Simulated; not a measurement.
## Notes on KScO₂

```xyz
4
Lattice="3.4575 0.0000 0.0000 -1.7288 2.9943 0.0000 0.0000 -1.9962 5.9227" Properties=species:S:1:pos:R:3 pbc="T T T"
K     1.7288   -0.9981    2.9614
Sc    0.0000    0.0000    0.0000
O     0.0000    0.0000    4.6553
O     1.7288    0.9981    1.2675
```

Method: r2SCAN, no spin polarisation; PAW, plane waves to 500 eV, 9×9×9 Γ-centred mesh, fermi-dirac occupations (width 0.1 eV), atoms fixed.

**Question.** Which atom feels the largest force, and which way?

**Answer.** The largest is on O3 (and as large on other atoms): 2.98 eV/Å, components (0.00, 0.00, 2.98). It makes 58° with the line to a nearest neighbour, Sc2 at 2.36 Å.

**Question.** Is there a gap, and of what kind?

**Answer.** The gap is 3.26 eV, indirect (the least direct gap found is 3.66 eV).

**Question.** Is the cell too large or too small?

**Answer.** The pressure is -14.5 GPa (compression positive), so with the atoms held at these fractions the cell would first shrink; the forces are large, so a full relaxation may end otherwise. The principal stresses -17.3, -17.3, -8.8 GPa differ, so its shape would change too.

**Question.** Which orbitals make up the band edges?

**Answer.** Within 0.7 eV of the edges, the states project mainly on O p (94 %) below the gap and on Sc d (88 %) above it.

Origin: a known structure type with other elements, at an estimated volume, so it need not be a known compound. Caveats: atoms or cell far from equilibrium.

Time and hardware: the run behind this (4 atoms in its input) took 47 s on one thread (processor not recorded). The program was a development build.
